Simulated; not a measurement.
Be2B under compression: one row to predict

The cell was reached from a generator's guess, though it ends in a space group that the part of the Crystallography Open Database at hand lists for this formula.

All numbers below come from DFT PBE, scalar-relativistic, plane waves, PAW. Plane waves to 420 eV, a 14×14×14 mesh through Γ for the 3-atom cell and 0.10 eV Gaussian smearing; no spin polarisation.

```
Be B
1.0
     0.00000    2.28464    2.28464
     2.28464    0.00000    2.28464
     2.28464    2.28464    0.00000
Be B
2 1
Direct
  0.25000 0.25000 0.25000
  0.75000 0.75000 0.75000
  0.00000 0.00000 0.00000
```

The cell was set to several volumes, with shape and atoms relaxed at each where symmetry leaves them free. Pressure is positive in compression, and energies count from the lowest row. No row has a gap on its mesh.

| row | V (Å³/atom) | P (GPa) | ΔE (meV/atom) |
| --- | --- | --- | --- |
| 1 | 6.996 | 23.10 | 62.5 |
| 2 | 7.234 | 16.11 | 33.5 |
| 3 | 7.473 | ? | ? |
| 4 | 7.711 | 4.67 | 3.4 |
| 5 | 7.950 | 0.00 | 0.0 |
| 6 | 8.188 | -4.10 | 3.1 |
| 7 | 8.427 | -7.69 | 12.0 |
| 8 | 8.745 | -11.82 | 31.4 |

Task: Find B = −V·ΔP/ΔV from rows 4 and 6 and from rows 1 and 2, and from the two its slope B′ and its value B0 at zero pressure.

Result: Rows 4 and 6 give −(7.711 + 8.188)/2 × (-4.10 − (4.67))/(8.188 − 7.711) = 146.2 GPa at a mean pressure of 0.29 GPa. Rows 1 and 2 give −(6.996 + 7.234)/2 × (16.11 − (23.10))/(7.234 − 6.996) = 209.0 GPa at a mean pressure of 19.61 GPa. So B′ = (209.0 − 146.2)/(19.61 − (0.29)) = 3.25 and B0 = 146.2 − 3.25 × (0.29) = 145.3 GPa. A third-order Birch–Murnaghan fit to all the energies gives B0 = 145.7 GPa and B′ = 3.4.

Task: Estimate the pressure and energy of row 3.

Result: From row 5, V0 = 7.950 × (1 + (0.00)/145.3) = 7.950 Å³/atom. Murnaghan's form P = (B0/B′)·[(V0/V)^B′ − 1] gives (145.3/3.25) × [(7.950/7.473)^3.25 − 1] = 9.96 GPa; the computed pressure is 10.00 GPa, so the estimate is off by -0.04 GPa. The work of compression from row 4, with the mean of the two pressures, gives ΔE = 3.4 + (9.96 + 4.67)/2 × (7.711 − 7.473)/160.2 × 1000 = 14.3 meV/atom (1 eV/Å³ = 160.2 GPa); the computed value is 14.2 meV/atom.

The cell is a metal run without spin; a magnetic state may lie lower. All volumes keep the k mesh of the relaxed cell. A later test with randomly moved atoms came back to the same energy, though modes that don't fit the test's cell weren't probed.

Wall time of the runs with 3 atoms in the input, where recorded: PBE single point (7 runs), 2.4 to 3.3 s each; PBE cell relaxation (2 runs), 5.5 to 10 s each. They ran on one thread of Arm Neoverse N1. Launch command: `dft run input.yaml --threads 1 --pin off --max-ram 2560MiB --backend cpu --events-out ev --progress --plain --runs-dir out`. The times give a sense of scale, and aren't a controlled comparison. The hosts were shared with other jobs. The program was a development build.
